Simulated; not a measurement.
# SnO: a single-point run

The task is a single-point run on SnO. The structure is shown as the input types it. The cell is built on a prototype (CsCl type) and needn't be the phase found in nature.

Computed with an electronic-structure code (density functional or hybrid calculation with the settings of its input, plane waves (as first typed), unless a step's input says otherwise).

4 further runs of the same task are left out: 4 that didn't finish.

## Step 1: The starting structure

The structure is cubic, space group Pm-3m (No. 221). The conventional cell has a = 3.103 Å, b = 3.103 Å, c = 3.103 Å, α = 90.00°, β = 90.00°, γ = 90.00°. Sn (site symmetry m-3m) is surrounded by 8 O at 2.69 Å. Around O (site symmetry m-3m) lie 8 Sn at 2.69 Å.

Structure file:

```cif
data_structure
_symmetry_space_group_name_H-M 'Pm-3m'
_symmetry_Int_Tables_number 221
_cell_length_a 3.1034
_cell_length_b 3.1034
_cell_length_c 3.1034
_cell_angle_alpha 90.000
_cell_angle_beta 90.000
_cell_angle_gamma 90.000
_cell_volume 29.89
loop_
_atom_site_label
_atom_site_type_symbol
_atom_site_symmetry_multiplicity
_atom_site_Wyckoff_symbol
_atom_site_fract_x
_atom_site_fract_y
_atom_site_fract_z
_atom_site_occupancy
Sn1 Sn 1 a 0.00000 0.00000 0.00000 1
O1 O 1 b 0.50000 0.50000 0.50000 1
```

## Step 2: Input and run

File input.yaml:

```yaml
crystal:
  lattice:
    - [3.1034067823, 0.0, 0.0]
    - [0.0, 3.1034067823, 0.0]
    - [0.0, 0.0, 3.1034067823]
  atoms:
    - { symbol: Sn, position: [0.0, 0.0, 0.0] }
    - { symbol: O, position: [0.5, 0.5, 0.5] }
kpoints:
  mp_grid: { grid: [6, 6, 6] }
hamiltonian:
  xc: pbe
scf:
  occupations: { method: fixed }
  n_extra_bands: 4
  max_iter: 99
output:
  forces: true
  stress: true
  eigenvalues: true
basis:
  ecutwfc: 160
```

Started as:

```console
> dft run input.yaml --threads 4 --pin off --max-ram 3686MiB --backend cpu --events-out ev --progress --plain --runs-dir out
```

**Question.** How will this run end, and is anything wrong with its input?

This run ends as converged, with warnings (cutoff below recommended, metallic iterate). It gives a pressure of 23 GPa, which is large; a structure far from rest gives such values too, whatever the setting.

In the input, basis.ecutwfc is 160. The cutoff lies far under what these potentials need. The potentials' recommended cutoff is 420 eV.

To check: delete basis.ecutwfc (the default then holds).

Of two timed runs behind this (inputs of 2 atoms), the shorter took 1.6 s of wall time and the longer 2 s, on 4 threads (processor not recorded). Of these: PBE single point, 2 s. The program was a development build.
